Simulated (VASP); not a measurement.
GaAs (strained wurtzite), PBE single-point calculation: VASP's output and the unnamed code's

POSCAR

```
Ga As
 1.0000000000000000
     3.9344765408923075    0.0000000000288675    0.0000000000000000
    -1.9672382704711537    3.4073566349922282    0.0000000000000000
     0.0000000000000000    0.0000000000000000    6.4857978726000001
 Ga  As
   2   2
Cartesian
 -0.0000000000166667  2.2715710900044415  0.0042377834036635
  1.9672382704378206  1.1357855450166545  3.2471367197036631
 -0.0000000000166667  2.2715710900044415  2.4279364188213366
  1.9672382704378206  1.1357855450166545  5.6708353551213380
```

VASP ran with the recommended PBE PAW datasets (36 valence electrons in the cell).

From OUTCAR

```
k-points           NKPTS =     57   k-points in BZ     NKDIM =     57   number of bands    NBANDS=     26

   NELECT =      36.0000    total number of electrons

   dimension x,y,z NGX =    30 NGY =   30 NGZ =   48
   dimension x,y,z NGXF=    60 NGYF=   60 NGZF=   96

  energy-cutoff  :      520.00
  volume of cell :       86.95
      direct lattice vectors                 reciprocal lattice vectors
     3.934476541  0.000000000  0.000000000     0.254163417  0.146741317  0.000000000
    -1.967238270  3.407356635  0.000000000    -0.000000000  0.293482634  0.000000000
     0.000000000  0.000000000  6.485797873     0.000000000  0.000000000  0.154183035

 k-points in reciprocal lattice and weights: KPOINTS created by Atomic Simulation Env
   0.00000000  0.00000000  0.00000000       0.002
   0.08333333 -0.00000000  0.00000000       0.010
   0.16666667 -0.00000000  0.00000000       0.010
   0.25000000  0.00000000  0.00000000       0.010
   0.33333333  0.00000000  0.00000000       0.010
   0.41666667 -0.00000000  0.00000000       0.010
   0.50000000  0.00000000  0.00000000       0.005
   0.08333333  0.08333333  0.00000000       0.010
   ...

 E-fermi :   4.7954

 k-point     1 :       0.0000    0.0000    0.0000
  band No.  band energies     occupation
      1     -10.6799      2.00000
      2     -10.5870      2.00000
      3     -10.5831      2.00000
      4     -10.5831      2.00000
      5     -10.5687      2.00000
      6     -10.5687      2.00000
      7     -10.5052      2.00000
      8     -10.5052      2.00000
      9     -10.4907      2.00000
     10     -10.4907      2.00000
     11      -8.7192      2.00000
     12      -6.8437      2.00000
     13      -2.5750      2.00000
     14       3.0765      2.00000
     15       3.0765      2.00000
     16       4.2030      2.00000
     17       4.4072      2.00000
     18       4.4072      2.00000
     19       5.2155      0.00000
     20       5.2235      0.00000
     21       7.8721      0.00000
     22       7.8721      0.00000
     23       8.2775      0.00000
     24       9.8599      0.00000
     25       9.8599      0.00000
     26      11.7759      0.00000

 k-point     2 :       0.0833   -0.0000    0.0000
  band No.  band energies     occupation
      1     -10.6822      2.00000
      2     -10.5913      2.00000
      3     -10.5848      2.00000
      4     -10.5812      2.00000
      5     -10.5664      2.00000
      6     -10.5663      2.00000
      7     -10.5061      2.00000
      8     -10.5051      2.00000
      9     -10.4921      2.00000
     10     -10.4903      2.00000
     11      -8.6413      2.00000
     12      -6.7837      2.00000
     13      -2.5338      2.00000
     14       2.3645      2.00000
     15       2.9176      2.00000
     16       3.4371      2.00000
     17       4.1072      2.00000
     18       4.3016      2.00000
     19       5.8313      0.00000
     20       5.9802      0.00000
     21       7.7581      0.00000
     22       8.0540      0.00000
     23       8.4816      0.00000
     24       9.8050      0.00000
     25      10.1577      0.00000
     26      11.6949      0.00000

 k-point     3 :       0.1667   -0.0000    0.0000
  band No.  band energies     occupation
      1     -10.6885      2.00000
      2     -10.6114      2.00000
      3     -10.5801      2.00000
      4     -10.5764      2.00000
      5     -10.5601      2.00000
      6     -10.5600      2.00000
      7     -10.5085      2.00000
      8     -10.5046      2.00000
      9     -10.4956      2.00000
     10     -10.4891      2.00000
     11      -8.4139      2.00000
     12      -6.6124      2.00000
     13      -2.4341      2.00000
     14       1.2229      2.00000
     15       2.1252      2.00000
     16       2.5506      2.00000
     17       3.7877      2.00000
     18       4.0231      2.00000
     19       6.2822      0.00000
     20       6.6635      0.00000
     21       8.1107      0.00000
     22       8.4806      0.00000
     23       8.6790      0.00000
     24      10.2090      0.00000
     25      10.8410      0.00000
     26      10.9453      0.00000

 ...

  Total        3.5751200      3.5751200      3.6528670      0.0000000      0.0000000      0.0000000
  in kB       65.8769140     65.8769140     67.3095173      0.0000000      0.0000000      0.0000000
  external PRESSURE =      66.3544484 kB  Pullay stress =       0.0000000 kB

 POSITION                                       TOTAL-FORCE (eV/Angst)
 -----------------------------------------------------------------------------------
     -0.00000      2.27157      0.00424         0.000000     -0.000000      0.004079
      1.96724      1.13579      3.24714        -0.000000      0.000000      0.004079
     -0.00000      2.27157      2.42794         0.000000     -0.000000     -0.004079
      1.96724      1.13579      5.67084        -0.000000     -0.000000     -0.004079
 -----------------------------------------------------------------------------------
    total drift:                               -0.000000     -0.000000     -0.000768

  FREE ENERGIE OF THE ION-ELECTRON SYSTEM (eV)
  ---------------------------------------------------
  free  energy   TOTEN  =       -16.3508644738 eV

  energy  without entropy=      -16.3508644738  energy(sigma->0) =      -16.35086447
```

Datasets and cutoffs are each program's own. VASP's cell holds 36 valence electrons and the unnamed code's 56. The unnamed code's stress includes a Pulay correction; VASP's doesn't.

**Question.** What does the unnamed code give for the same cell and level of theory?

**Answer.** gap between bands v and c 0.81 eV; least direct gap 0.81 eV; pressure 6.4 GPa.

The unnamed code printed

```
SCF 1 converged in 6 iterations: F = -17279.529144 eV  dr2 = 6.69e-8
  greatest PAW one-centre occupation: 0.999 electrons in one spin orbital (limit 2), on the As atom at site 2 (counted from 0), in its partial waves of l = 2
NSCF: frozen V_eff on 6 k-points
SCF converged after 6 iterations
Free energy (F): -17279.529144 eV
Harris-Foulkes:  -17279.529144 eV  (|F-HF|=2.32e-8)
Internal energy: -17279.529144 eV  (E = F + TS)
E sigma→0 (E₀):  -17279.529144 eV
Fermi energy:    9.228607 eV
--- Per-component energies (eV) ---
  E_band       = -598.600686
  E_kinetic    = 441.184515
  E_local      = -7732.768285  (includes V_loc(G=0)·N_el)
  E_nonlocal   = -491.603342
  E_hartree    = 3909.804142
  E_xc         = -298.130183
  E_vxc        = -276.601095  (∫ρ·V_xc dr)
  E_paw        = -7648.226623  (= ΣΔE_a)
  E_vpaw       = -358.426976  (= ΣTr[D̂ρ^β])
  E_aug_tail   = -0.000216  (compensation charges beyond the density's cutoff)
  E_ewald      = -5459.789152
  E_smearing   = -0.000000  (= −TS)
  E_closure    = 0.000000  (closes the sum)
  Σ components = -17279.529144   (vs F -17279.529144, Δ=0.00e0)
--- Forces (eV/Å), atoms counted from 1 ---
  atom   1  Ga    -0.00000000    -0.00000000     0.00360960
  atom   2  Ga    -0.00000000     0.00000000     0.00360960
  atom   3  As     0.00000000    -0.00000000    -0.00362056
  atom   4  As    -0.00000000     0.00000000    -0.00362056
  max |Σ_I F_I| component: 2.19e-5 eV/Å
--- Stress (GPa, compression-positive) ---
        6.372131       0.000000       0.000000
        0.000000       6.372131       0.000000
        0.000000       0.000000       6.504746
  P = ⅓ Tr σ = 6.4163 GPa (64.163 kbar)
--- Band table (eV; the first three rows and the last of 57) ---
  k-point 0: bands = ["-26.4680", "-26.4677", "-26.4648", "-26.4648", "-26.4643", "-26.4643", "-26.4545", "-26.4545", "-26.4537", "-26.4537", "-6.2380", "-6.1429", "-6.1390", "-6.1390", "-6.1242", "-6.1242", "-6.0612", "-6.0612", "-6.0470", "-6.0470", "-4.3048", "-2.4310", "1.8492", "7.4951", "7.4951", "8.6193", "8.8226", "8.8226", "9.6331", "9.6355", "12.3010", "12.3010", "12.7055"]
  k-point 1: bands = ["-26.4679", "-26.4677", "-26.4647", "-26.4647", "-26.4643", "-26.4643", "-26.4544", "-26.4544", "-26.4538", "-26.4538", "-6.2256", "-6.1589", "-6.1373", "-6.1373", "-6.1268", "-6.1268", "-6.0587", "-6.0587", "-6.0487", "-6.0487", "-4.1133", "-2.8515", "2.6406", "6.6897", "7.6489", "7.6489", "8.5699", "8.5699", "9.8367", "10.8266", "12.5433", "12.5433", "12.8771"]
  k-point 2: bands = ["-26.4678", "-26.4678", "-26.4645", "-26.4645", "-26.4645", "-26.4645", "-26.4541", "-26.4541", "-26.4541", "-26.4541", "-6.1939", "-6.1939", "-6.1325", "-6.1325", "-6.1325", "-6.1325", "-6.0533", "-6.0533", "-6.0533", "-6.0533", "-3.5770", "-3.5770", "4.4511", "4.4511", "8.0639", "8.0639", "8.0639", "8.0639", "10.3986", "10.3986", "13.1449", "13.1449", "13.1449"]
  k-point 56: bands = ["-26.4670", "-26.4670", "-26.4643", "-26.4643", "-26.4641", "-26.4641", "-26.4537", "-26.4537", "-26.4537", "-26.4537", "-6.2521", "-6.2521", "-6.1072", "-6.1072", "-6.1053", "-6.1053", "-6.0580", "-6.0580", "-6.0571", "-6.0571", "-1.7866", "-1.7866", "1.8801", "1.8801", "4.7376", "4.7376", "6.9648", "6.9648", "10.9275", "10.9275", "13.5421", "13.5421", "15.1964"]
```

The PBE single point behind this (4 atoms in its input) needed 1.9 min of wall time on one MPI rank of Intel Xeon Platinum 8488C. The command was `mpirun -np 1 vasp_std`. The host was shared, so the time is rough.
